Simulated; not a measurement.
K2P3: reading a single point

```
K P
1.0
    -4.63864    0.00000    4.33504
     4.63864    0.00000    4.33504
     0.00000    7.03855    4.33504
K P
4 6
Direct
  0.71800 0.28200 0.00000
  0.28200 0.71800 0.00000
  0.75000 0.25000 0.50000
  0.25000 0.75000 0.50000
  0.13330 0.13330 0.14700
  0.28030 0.28030 0.85300
  0.86670 0.86670 0.85300
  0.71970 0.71970 0.14700
  0.85190 0.85190 0.29620
  0.14810 0.14810 0.70380
```

Single point with PBE, no spin polarisation. Cutoff 420 eV, PAW datasets, 5×5×5 Γ-centred k mesh, fermi-dirac filling (width 0.1119 eV).

Charges: Bader charges in e: K +0.78, P -0.52. In the mean K gives up most and P takes most.
Band edges: Within 0.7 eV of the edges, the states project mainly on P p (90 %) below the gap and on P p (57 %) and P s (16 %) above it.
Formation energy: -0.42 eV an atom against the elements' usual phases (free molecules for gases, crystals otherwise, with no correction for O₂ or N₂), so it is bound against them; other compounds may still compete. Relaxing would lower it.
Forces: The largest is on P7 (and as large on other atoms): 1.53 eV/Å, components (0.00, -0.83, -1.28). It makes 123° with the line to a nearest neighbour, P8 at 2.07 Å.
Electronic structure: The gap is 0.83 eV, direct at the points sampled. A semilocal functional usually gives too small a gap.

Origin: a known structure type with other elements, at an estimated volume, so it need not be a known compound. Caveats: atoms or cell far from equilibrium; the mesh misses a band edge that the path finds.

The run behind this (10 atoms in its input) needed 2.1 min of wall time on one thread (processor not recorded). The program was a development build.
